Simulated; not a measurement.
ThPb₃, settings compared

The input file (plane waves):

```yaml
crystal:
  lattice:
    - [4.896755, 0.0, 0.0]
    - [0.0, 4.896755, 0.0]
    - [0.0, 0.0, 4.896755]
  atoms:
    - { symbol: Pb, position: [0.0, 0.5, 0.5] }
    - { symbol: Pb, position: [0.5, 0.0, 0.5] }
    - { symbol: Pb, position: [0.5, 0.5, 0.0] }
    - { symbol: Th, position: [0.0, 0.0, 0.0] }
  symmetry: { tolerance: 0.0003 }
kpoints:
  mp_grid: { grid: [4, 4, 4], shift: [0, 0, 0] }
magnetization:
  spin_polarized: false
scf:
  occupations: { method: fermi_dirac }
hamiltonian:
  pseudopotentials: { kind: paw }
  xc: r2scan
basis:
  ecutwfc: 500
output:
  forces: true
  stress: true
  eigenvalues: true
```

Run with:

```bash
dft run input.yaml --threads 1 --pin off --max-ram 2560MiB --backend cpu --events-out ev --progress --plain --runs-dir out
```

Origin of the cell: a known structure type with other elements, at an estimated volume, so it need not be a known compound.

The smearing width isn't typed, so it takes its default of 0.1 eV.

Output of this run (shortened):

```
SCF iter   1: F=—  HF=-49008.442741 eV  Δρ=1.18e-2  dr2=4.43e-1  dr2_τ=2.23e-2
SCF iter   2: F=—  HF=-49008.432090 eV  Δρ=5.57e-3  dr2=1.11e-1  dr2_τ=3.92e-3
SCF iter   3: F=—  HF=-49008.417206 eV  Δρ=1.42e-3  dr2=2.76e-3  dr2_τ=1.43e-4
SCF iter   4: F=—  HF=-49008.418619 eV  Δρ=5.49e-4  dr2=9.94e-4  dr2_τ=3.54e-5
SCF iter   5: F=—  HF=-49008.418905 eV  Δρ=1.69e-4  dr2=6.17e-5  dr2_τ=8.28e-7
SCF iter   6: F=—  HF=-49008.418977 eV  Δρ=6.50e-5  dr2=8.25e-6  dr2_τ=8.15e-8
SCF iter   7: F=—  HF=-49008.418984 eV  Δρ=2.59e-5  dr2=1.64e-6  dr2_τ=1.37e-8
SCF iter   8: F=-49008.418985 eV  HF=-49008.418985 eV  Δρ=7.42e-6  dr2=9.13e-8  dr2_τ=1.00e-9
SCF 1 converged in 8 iterations: F = -49008.418985 eV  dr2 = 9.13e-8
SCF converged after 8 iterations
Free energy (F): -49008.418985 eV
Harris-Foulkes:  -49008.418985 eV  (|F-HF|=8.29e-10)
Internal energy: -49008.289655 eV  (E = F + TS)
E sigma→0 (E₀):  -49008.354320 eV
Entropy (-TS):   -0.129331 eV (-32.333 meV/atom)
Fermi energy:    12.988276 eV
--- Per-component energies (eV) ---
  E_band       = -88.272326
  E_kinetic    = 1095.495249
  E_local      = -3304.700508  (includes V_loc(G=0)·N_el)
  E_nonlocal   = 1209.785464
  E_hartree    = 1292.485370
  E_xc         = -994.794667
  E_vxc        = -628.262340  (∫ρ·V_xc dr)
  E_paw        = -43385.296166  (= ΣΔE_a)
  E_vpaw       = -1087.568701  (= ΣTr[D̂ρ^β])
  E_aug_tail   = 0.000058  (compensation charges beyond the density's cutoff)
  E_vtau       = 41.996289  (kinetic-family band-sum trace: ∫τ·v_τ [+ j·A + Jᵃ·Aᵃ] dr)
  E_ewald      = -4924.308761
  E_core_change = 3.044306  (= ΣΔE_core)
  E_smearing   = -0.129331  (= −TS)
  Σ components = -49008.418985   (vs F -49008.418985, Δ=0.00e0)
--- Forces (eV/Å), atoms counted from 1 ---
  atom   1  Pb     0.000000     0.000000     0.000000
  atom   2  Pb     0.000000    -0.000000     0.000000
  atom   3  Pb     0.000000    -0.000000     0.000000
  atom   4  Th    -0.000000    -0.000000    -0.000000
  max |Σ_I F_I| component: 0.0 eV/Å
--- Stress (GPa, compression-positive) ---
        0.262158       0.000000       0.000000
        0.000000       0.262158       0.000000
        0.000000       0.000000       0.262158
  P = ⅓ Tr σ = 0.2622 GPa (2.622 kbar)
```

The same input was run again with these changes:

1. `scf.initial_density.chi_scale` default → 0.0
2. `scf.occupations.method` fermi_dirac → gaussian; `scf.occupations.width` default → 0.025
3. `scf.occupations` { method: fermi_dirac } → { method: fixed }; `scf.max_iter` default → 60

```json
{"run": "base", "end": "converged", "SCF iterations": "8", "P (GPa)": "0.26", "max force component (eV/Å)": "0.000", "moment (μB)": "–", "ΔE(σ→0) (meV/atom)": "0"}
{"run": "1", "end": "converged", "SCF iterations": "9", "P (GPa)": "0.26", "max force component (eV/Å)": "0.000", "moment (μB)": "–", "ΔE(σ→0) (meV/atom)": "0.00"}
{"run": "2", "end": "converged", "SCF iterations": "8", "P (GPa)": "0.52", "max force component (eV/Å)": "0.000", "moment (μB)": "–", "ΔE(σ→0) (meV/atom)": "4.40"}
{"run": "3", "end": "converged", "SCF iterations": "7", "P (GPa)": "0.88", "max force component (eV/Å)": "0.000", "moment (μB)": "–", "ΔE(σ→0) (meV/atom)": "93.46"}
```

Energies are compared only where functional, datasets, charge and starting cell are the same.

Not properties of the system: run 3 (fixed occupations whatever the gap).

Caveats of the base run: no spin-orbit coupling, though heavy elements are present; the k mesh is coarse if the cell is a metal.

The base run ran for 3.8 s of wall time on 1 CPU thread(s) of a shared host, from the program's own first density.
